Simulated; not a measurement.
## Sn$_{2}$Pb$_{3}$S$_{5}$ (R-3m) at 2 levels of theory

One geometry, relaxed with PBE; plane waves with PAW potentials, scalar-relativistic. No spin polarisation. Gaps are the least over mesh and band path; pressure is positive in compression.

```xyz
10
Lattice="2.1036 1.2145 17.1600 -2.1036 1.2145 17.1600 0.0000 -2.4290 17.1600" Properties=species:S:1:pos:R:3 pbc="T T T"
Sn    0.0000    0.0000   10.2408
Sn    0.0000    0.0000   41.2392
Pb    0.0000    0.0000   30.8171
Pb    0.0000    0.0000    0.0000
Pb    0.0000    0.0000   20.6629
S     0.0000    0.0000   46.2123
S     0.0000    0.0000   15.4074
S     0.0000    0.0000   36.0725
S     0.0000    0.0000    5.2677
S     0.0000    0.0000   25.7400
```

```
level  cutoff (eV)    k mesh  gap (eV)  pressure (GPa)
  PBE          420  12×12×12      0.04             0.0
```

**Question.** What comes out on the same cell with r2SCAN?

**Answer.**
```json
{"level": "r2SCAN", "cutoff (eV)": "500", "k mesh": "12×12×12", "gap (eV)": "0.22", "pressure (GPa)": "-1.0"}
```

Spin-orbit coupling matters for the bands of heavy elements and is left out.

It was reached by relaxing an invented guess, and it needn't be the stable form of this composition.

Wall-clock times with 10 atoms in the input, where recorded: PBE cell relaxation, 1.8 min; PBE single point, 4.3 min; r2SCAN single point, 7.4 min. They ran on 4 threads of Arm Neoverse V1. The times give a sense of scale, and aren't a controlled comparison. The hosts were shared, and the program was a development build.
